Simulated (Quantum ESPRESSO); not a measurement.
Something may be wrong with this Quantum ESPRESSO 7.5 calculation of GdSe.

Contents of pw.in:

```
&CONTROL
  calculation = 'scf'
  prefix = 'pwscf'
  outdir = './tmp'
  pseudo_dir = './pseudo'
  tprnfor = .true.
  disk_io = 'nowf'
/
&SYSTEM
  ibrav = 0
  nat = 2
  ntyp = 2
  ecutwfc = 55
  ecutrho = 440
  nbnd = 22
  occupations = 'smearing'
  smearing = 'gaussian'
  degauss = 0.00367493
  nspin = 2
  starting_magnetization(1) = 0.3889
  starting_magnetization(2) = 0
  tot_magnetization = 7
  nosym = .true.
/
&ELECTRONS
  conv_thr = 1d-22
  electron_maxstep = 75
  mixing_beta = 0.3
  mixing_ndim = 12
/
ATOMIC_SPECIES
Gd   157.2500 Gd.paw.z_18.atompaw.wentzcovitch.v1.2.upf
Se    78.9710 Se_pbe_v1.uspp.F.UPF
CELL_PARAMETERS angstrom
   3.4968744900    0.0000000000    0.0000000000
   0.0000000000    3.4968744900    0.0000000000
   0.0000000000    0.0000000000    3.4968744900
ATOMIC_POSITIONS crystal
Gd     0.0000000000    0.0000000000    0.0000000000
Se     0.5000000000    0.5000000000    0.5000000000
K_POINTS automatic
3 3 3 0 0 0
HUBBARD {ortho-atomic}
U Gd-4f 3.0
```

Potentials or basis: SSSP 1.3 efficiency PBE.

Command:

```sh
$ OMP_NUM_THREADS=1 pw.x -in pw.in > pw.out
```

pw.out:

```text
This program is part of the open-source Quantum ESPRESSO suite
     for quantum simulation of materials; please cite
         "P. Giannozzi et al., J. Phys.:Condens. Matter 21 395502 (2009);
         "P. Giannozzi et al., J. Phys.:Condens. Matter 29 465901 (2017);
         "P. Giannozzi et al., J. Chem. Phys. 152 154105 (2020);
     in publications or presentations arising from this work. More details at

     file Gd.paw.z_18.atompaw.wentzcovitch.v1.2.upf: wavefunction(s)  6S 0P 5D 0D 4F 0F renormalized
     Message from routine  set_nelup_neldw :
     BEWARE: non-integer number of up and down electrons!

     G-vector sticks info
     --------------------
     sticks:   dense  smooth     PW     G-vecs:    dense   smooth      PW
     Sum        1533     761    221                45025    15895    2517

     Using Slab Decomposition

     bravais-lattice index     =            0
     lattice parameter (alat)  =       6.6081  a.u.
     unit-cell volume          =     288.5604 (a.u.)^3
     number of atoms/cell      =            2
[... 193 lines left out ...]
      -0.769  0.346 -0.121  0.064  0.424  0.157 -0.256
      -0.031  0.355  0.590 -0.043 -0.518  0.359 -0.355
       0.048  0.095  0.148  0.940 -0.012 -0.283 -0.044
       0.239 -0.109  0.371 -0.210  0.462 -0.429 -0.593
      -0.390 -0.137  0.628 -0.129  0.057 -0.302  0.569
     occupation matrix ns (before diag.):
       0.041  0.014 -0.014 -0.029 -0.006 -0.041  0.043
       0.014  0.080  0.014  0.020 -0.020 -0.042 -0.014
      -0.014  0.014  0.032  0.019 -0.002  0.029 -0.038
      -0.029  0.020  0.019  0.065 -0.009  0.022 -0.052
      -0.006 -0.020 -0.002 -0.009  0.044  0.016  0.003
      -0.041 -0.042  0.029  0.022  0.016  0.116 -0.051
       0.043 -0.014 -0.038 -0.052  0.003 -0.051  0.095

     Number of occupied Hubbard levels =    7.4071

     Threshold (ethr) on eigenvalues was too large:
     Diagonalizing with lowered threshold

     Davidson diagonalization with overlap
     ethr =  9.22E-04,  avg # of iterations =  1.3

     total energy              =    -727.64690094 Ry
     estimated scf accuracy    <       0.21918721 Ry
[... 61 lines left out ...]
     total magnetization       =     7.00 Bohr mag/cell
     absolute magnetization    =     7.20 Bohr mag/cell

     iteration #  8     ecut=    55.00 Ry     beta= 0.30
     Davidson diagonalization with overlap
     c_bands:  1 eigenvalues not converged
     ethr =  1.05E-06,  avg # of iterations =  6.4

     total energy              =    -727.80311598 Ry
     estimated scf accuracy    <       0.00001995 Ry

     total magnetization       =     7.00 Bohr mag/cell
     absolute magnetization    =     7.20 Bohr mag/cell
[... 328 lines left out ...]
     total magnetization       =     7.00 Bohr mag/cell
     absolute magnetization    =     7.21 Bohr mag/cell

     iteration # 42     ecut=    55.00 Ry     beta= 0.30
     Davidson diagonalization with overlap
```

What happened, and what is wrong with the input?

The calculation hadn't finished when its time ran out. The input holds a flaw that was put in on purpose: unreachable SCF threshold (conv_thr = 1e-22).

Run time: the PBE+U single point behind this (2 atoms in its input) was stopped at its time limit after 3.3 min of wall time on one thread of Arm Neoverse V1. The host was shared, so the time is rough.
